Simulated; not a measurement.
## Pressure against volume in Ta₄NiO₁₁

The structure comes from a generated guess, relaxed at this level; another structure or a mixture of phases may lie lower.

These are results of DFT PBE, scalar-relativistic, plane waves, PAW, not measurements. Cutoff 420 eV, Γ-centred 8×8×8 mesh (16-atom cell), Gaussian smearing of 0.10 eV, collinear spin.

```
Ta Ni O
1.0
     1.95495  -14.82973    0.00000
     1.95495   14.82973    0.00000
     0.00000    0.00000    3.88590
Ta Ni O
4 1 11
Cartesian
  1.9550 8.7683 0.0000
  1.9550 -12.5908 0.0000
  1.9550 12.5908 0.0000
  1.9550 -8.7683 0.0000
  1.9550 0.0000 0.0000
  1.9550 10.6812 0.0000
  1.9550 -6.5569 0.0000
  1.9550 1.8850 0.0000
  1.9550 -1.8850 0.0000
  0.0000 0.0000 0.0000
  1.9550 -10.6812 0.0000
  1.9550 6.5569 0.0000
  1.9550 -12.6913 1.9429
  1.9550 12.6913 1.9429
  1.9550 -8.7305 1.9429
  1.9550 8.7305 1.9429
```

The cell was set to several volumes, with shape and atoms relaxed at each where symmetry leaves them free. Pressure is positive in compression, and energies count from the lowest row. No row has a gap on its mesh.

```
row  V (Å³/atom)  P (GPa)  ΔE (meV/atom)  largest moment (μB)
  1       12.392    31.99          155.5                 0.58
  2       12.815        ?              ?                    ?
  3       13.237    14.10           35.4                 0.59
  4       13.660     6.55            8.4                 0.60
  5       14.082     0.00            0.0                 0.60
  6       14.505    -5.62            7.6                 0.61
  7       14.927   -10.42           28.9                 0.61
  8       15.490   -15.71           75.2                 0.62
```

Task: Find B = −V·ΔP/ΔV from rows 4 and 6 and from rows 1 and 3, and from the two its slope B′ and its value B0 at zero pressure.

Result: Rows 4 and 6 give −(13.660 + 14.505)/2 × (-5.62 − (6.55))/(14.505 − 13.660) = 202.8 GPa at a mean pressure of 0.46 GPa. Rows 1 and 3 give −(12.392 + 13.237)/2 × (14.10 − (31.99))/(13.237 − 12.392) = 271.3 GPa at a mean pressure of 23.04 GPa. So B′ = (271.3 − 202.8)/(23.04 − (0.46)) = 3.03 and B0 = 202.8 − 3.03 × (0.46) = 201.4 GPa. A third-order Birch–Murnaghan fit to all the energies gives B0 = 200.2 GPa and B′ = 3.7.

Task: Estimate the pressure and energy of row 2.

Result: From row 5, V0 = 14.082 × (1 + (0.00)/201.4) = 14.082 Å³/atom. Murnaghan's form P = (B0/B′)·[(V0/V)^B′ − 1] gives (201.4/3.03) × [(14.082/12.815)^3.03 − 1] = 21.98 GPa; the computed pressure is 22.65 GPa, so the estimate is off by -0.67 GPa. The work of compression from row 3, with the mean of the two pressures, gives ΔE = 35.4 + (21.98 + 14.10)/2 × (13.237 − 12.815)/160.2 × 1000 = 82.9 meV/atom (1 eV/Å³ = 160.2 GPa); the computed value is 83.7 meV/atom. Its largest moment is 0.58 μB.

Spin–orbit coupling, which can matter for Ta, is left out. In such compounds of Ni a zero gap at this level may well be an artefact, since no Hubbard U is applied. The magnetic state reached may not be the lowest. All volumes keep the k mesh of the relaxed cell. A later test with randomly moved atoms came back to the same energy, though modes that don't fit the test's cell weren't probed.

Wall times with 16 atoms in the input, where recorded: PBE single point, 20 s; PBE cell relaxation, 2.6 min; PBE fixed-volume relaxation (7 runs), 5.4 to 6.4 min each. They ran on 5 threads of Intel Xeon 6975P-C (Granite Rapids). Launch command: `dft run input.yaml --threads 5 --pin off --max-ram 17920MiB --backend cpu --events-out ev --progress --plain --runs-dir out`. This isn't a like-for-like benchmark. The hosts were shared, so the times are rough. The program was a development build.
